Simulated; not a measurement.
input.yaml

```yaml
crystal:
  lattice:
    - [2.491755966, 0.0, 0.0]
    - [-1.245877983, 2.1579239666, 0.0]
    - [0.0, 0.0, 8.138074985]
  atoms:
    - { symbol: Ni, position: [0.0, 0.0, 0.0] }
    - { symbol: Ni, position: [0.0, 0.0, 0.5] }
    - { symbol: Ni, position: [0.3333333333, 0.6666666667, 0.25] }
    - { symbol: Ni, position: [0.6666666667, 0.3333333333, 0.75] }
hamiltonian:
  xc: pbe
  pseudopotentials:
    kind: paw
    paw:
      Ni: "pseudopotentials/Ni.paw"
basis:
  ecutwfc: 420
  fft_grid_basis: typed
kpoints:
  mp_grid: { grid: [14, 14, 4], shift: [0, 0, 0] }
magnetization:
  spin_polarized: false
scf:
  occupations: { method: fermi_dirac, width: 0.1 }
relax:
  max_steps: 60
  f_tol: 0.01
  cell: {}
```

Output

```
Engine: dft, x86_64-unknown-linux-gnu
Pseudopotentials: kind: paw
Pseudopotential: Ni, paw, valence charge 18, recommended cutoff 420 eV (normal) 
Functional definition: PBE
  parameter kappa = 0.804
  parameter beta = 0.06672455060314922
  exchange = pbe_x(kappa = kappa, mu = beta*pi^2/3)
  correlation = pbe_c(beta = beta)
Crystal: 4 atoms, lattice volume = 43.759 Å³
Basis set: ecut = 420 eV, 837 PW (Γ), exchange–correlation on 36×36×120 points (8 copies of the dense FFT grid, shifted against one another)
Bands: 44, of which v1, the nominal top of the filled ones, is band 36 counted from 1 (35 counted from 0)
Symmetry: 24 space group operations
Space group: P63/mmc (ITA 194), of the structure as read, at distance tolerance 3.5e-5 Å
k-points: 72 of 784
Non-local potential: Ni, projectors of the file, l = 0: 3, l = 1: 2, l = 2: 3, l = 3: 1
PAW form: soft (Blöchl's): semilocal exchange-correlation on the pseudo side does not see the compensation charge
PAW one-centre angular grid: Ni, 590 points (default); XC on 64 Gauss nodes
Initial density: superposition of atomic densities (neutral atoms: chi_scale 0, normalization atom), corrected by the library's trained network
Initial wavefunctions: pseudopotential atomic-orbital guess
Functional: x = pbe(κ = 0.804, μ = 0.2195149727645171), c = pbe(β = 0.06672455060314922)
SCF iter   1: F=—  HF=-23358.809053 eV  |F-HF|=—  |Δ(HF+E_count)|=         —  Δρ=3.92e-3  dr2=2.12e-3  ethr=1.77e-3  ⟨swp⟩=5.2  Hψ=9773  notcnv=0  defer=36
SCF iter   2: F=—  HF=-23358.809281 eV  |F-HF|=—  |Δ(HF+E_count)|=   2.28e-4  Δρ=1.58e-3  dr2=2.93e-4  ethr=2.94e-6  ⟨swp⟩=2.1  Hψ=6317  notcnv=0  defer=36
SCF iter   3: F=—  HF=-23358.809438 eV  |F-HF|=—  |Δ(HF+E_count)|=   1.58e-4  Δρ=5.21e-4  dr2=7.10e-5  ethr=4.07e-7  ⟨swp⟩=2.2  Hψ=5138  notcnv=0  defer=36
SCF iter   4: F=—  HF=-23358.809465 eV  |F-HF|=—  |Δ(HF+E_count)|=   2.68e-5  Δρ=1.34e-4  dr2=8.11e-6  ethr=9.86e-8  ⟨swp⟩=1.0  Hψ=3094  notcnv=0  defer=36
SCF iter   5: F=—  HF=-23358.809467 eV  |F-HF|=—  |Δ(HF+E_count)|=   2.01e-6  Δρ=5.71e-5  dr2=1.27e-6  ethr=1.13e-8  ⟨swp⟩=2.0  Hψ=4743  notcnv=0  defer=36
SCF iter   6: F=-23358.809467 eV  HF=-23358.809467 eV  |F-HF|=1.45e-8  |Δ(HF+E_count)|=   4.70e-8  Δρ=8.38e-6  dr2=3.01e-8  ethr=1.39e-10  ⟨swp⟩=3.8  Hψ=12632  notcnv=0
SCF 1 converged in 6 iterations: F = -23358.809467 eV  dr2 = 3.01e-8
relax step   1: F+E_penalty+E_count = -23358.80946708 eV  Δ(F+E_penalty+E_count) = +0.000e0 eV  max|allowed force component| = 1.850e-17 eV/Å  Δτ_max = 0.0000 Å  P = -1.197 GPa  Ω = 43.759 Å³  (6 SCF iters, dr2 threshold 1.00e-7 eV, accepted)
Crystal: 4 atoms, lattice volume = 43.623 Å³
...
iter 1 solved again at ethr=7.09e-9 eV; its pass at ethr=3.10e-3 eV (dr2=5.10e-6 eV) is discarded
SCF iter   1: F=—  HF=-23358.810679 eV  |F-HF|=—  |Δ(HF+E_count)|=         —  Δρ=1.02e-5  dr2=6.55e-9  ethr=7.09e-9  ⟨swp⟩=4.1  Hψ=19521  notcnv=0
SCF iter   2: F=—  HF=-23358.810691 eV  |F-HF|=—  |Δ(HF+E_count)|=   1.27e-5  Δρ=1.09e-5  dr2=2.79e-8  ethr=9.10e-12  ⟨swp⟩=2.2  Hψ=6145  notcnv=0
SCF iter   3: F=—  HF=-23358.810691 eV  |F-HF|=—  |Δ(HF+E_count)|=   4.93e-9  Δρ=2.10e-6  dr2=5.57e-10  ethr=9.10e-12  ⟨swp⟩=2.0  Hψ=4274  notcnv=0
SCF iter   4: F=—  HF=-23358.810691 eV  |F-HF|=—  |Δ(HF+E_count)|=  1.67e-10  Δρ=4.96e-7  dr2=1.73e-11  ethr=1.00e-12  ⟨swp⟩=2.0  Hψ=5562  notcnv=0
iter 5 did not close the SCF: its close was put off for the readings that it lacked (scf_convergence_deferred on its scf_iter line)
SCF iter   5: F=-23358.810691 eV  HF=-23358.810691 eV  |F-HF|=7.28e-12  |Δ(HF+E_count)|=  1.46e-10  Δρ=1.47e-7  dr2=2.81e-12  ethr=1.00e-12  ⟨swp⟩=1.0  Hψ=3168  notcnv=0
SCF iter   6: F=-23358.810691 eV  HF=-23358.810691 eV  |F-HF|=7.28e-12  |Δ(HF+E_count)|=  7.28e-12  Δρ=6.17e-8  dr2=8.12e-13  ethr=1.00e-12  ⟨swp⟩=2.8  Hψ=10179  notcnv=0
SCF 5 converged in 6 iterations: F = -23358.810691 eV  dr2 = 8.12e-13
relax step   5: F+E_penalty+E_count = -23358.81069133 eV  Δ(F+E_penalty+E_count) = +9.991e-5 eV  max|allowed force component| = 9.252e-18 eV/Å  Δτ_max = 0.0000 Å  P = +0.011 GPa  Ω = 43.491 Å³  stress off target by 1.84e-2 GPa  SCF on the basis re-selected at this cell (its energy is not comparable with the rows above)  (6 SCF iters)
basis re-selected at this cell: Δ(F+E_penalty+E_count) = +9.991e-5 eV, ΔP = +0.005 GPa vs the last step (what re-selecting the basis moved, of the pressure what is left beyond the Pulay correction that the steps carried, after the strain that the cell walked since its last selection, with what the two solves' SCF thresholds leave and, on support functions, any second-order correction that the steps lacked; it is no measure of the basis error at this ecutwfc). This SCF's stress stands 1.84e-2 GPa from its target on what of the cell is left free (relax.cell.stress_tol is 5.00e-2 GPa) and its largest allowed force component is 9.25e-18 eV/Å (relax.f_tol is 1.00e-2 eV/Å): within both
SCF converged after 6 iterations
Free energy (F): -23358.810691 eV
Harris-Foulkes:  -23358.810691 eV  (|F-HF|=7.28e-12)
Internal energy: -23358.449830 eV  (E = F + TS)
E sigma→0 (E₀):  -23358.630261 eV
Entropy (-TS):   -0.360861 eV (-90.215 meV/atom)
Fermi energy:    18.039126 eV
--- Per-component energies (eV) ---
  E_band       = -1133.174020
  E_kinetic    = 1129.371029
  E_local      = -13749.023131  (includes V_loc(G=0)·N_el)
  E_nonlocal   = 2543.668842
  E_hartree    = 5741.268153
  E_xc         = -339.124133
  E_vxc        = -437.301589  (∫ρ·V_xc dr)
  E_paw        = -6519.600784  (= ΣΔE_a)
  E_vpaw       = -2102.427450  (= ΣTr[D̂ρ^β])
  E_aug_tail   = 0.002024  (compensation charges beyond the density's cutoff)
  E_ewald      = -12165.011832
  E_smearing   = -0.360861  (= −TS)
  E_closure    = -0.000000  (closes the sum)
  Σ components = -23358.810691   (vs F -23358.810691, Δ=0.00e0)
--- Forces (eV/Å), atoms counted from 1 ---
  atom   1  Ni     0.00000000    -0.00000000     0.00000000
  atom   2  Ni     0.00000000     0.00000000     0.00000000
  atom   3  Ni    -0.00000000    -0.00000000     0.00000000
  atom   4  Ni    -0.00000000     0.00000000     0.00000000
  max |Σ_I F_I| component: 1.16e-17 eV/Å
--- Stress (GPa, compression-positive) ---
        0.007719      -0.000000       0.000000
        0.000000       0.007719       0.000000
        0.000000       0.000000       0.018355
  P = ⅓ Tr σ = 0.0113 GPa (0.113 kbar)
--- Relaxed structure (4 steps of the walk, 4 accepted, 1 SCFs on fresh bases) ---
  F+E_penalty+E_count = -23358.81069133 eV   max|allowed force component| = 9.252e-18 eV/Å   (the final SCF, on the basis selected at the relaxed cell)
  cell:  # Å, volume = 43.4906 Å³
    - [2.483989718839378, 0.0, 0.0]
    - [-1.241994859419689, 2.1511981992542664, 0.0]
    - [0.0, 0.0, 8.138881705398395]
  atoms:
    - { symbol: Ni, position: [-3.619037419425547e-36, 5.90346291552629e-35, -1.0168842441292527e-36] }
    - { symbol: Ni, position: [-2.8548748796688192e-36, 5.915083905517484e-35, 0.5] }
    - { symbol: Ni, position: [0.3333333333333333, 0.6666666666666667, 0.25] }
    - { symbol: Ni, position: [0.6666666666666667, 0.3333333333333333, 0.7499999999999999] }
```

The PBE relaxation behind this (4 atoms in its input) took 46 s on one thread (processor not recorded). The program was a development build.
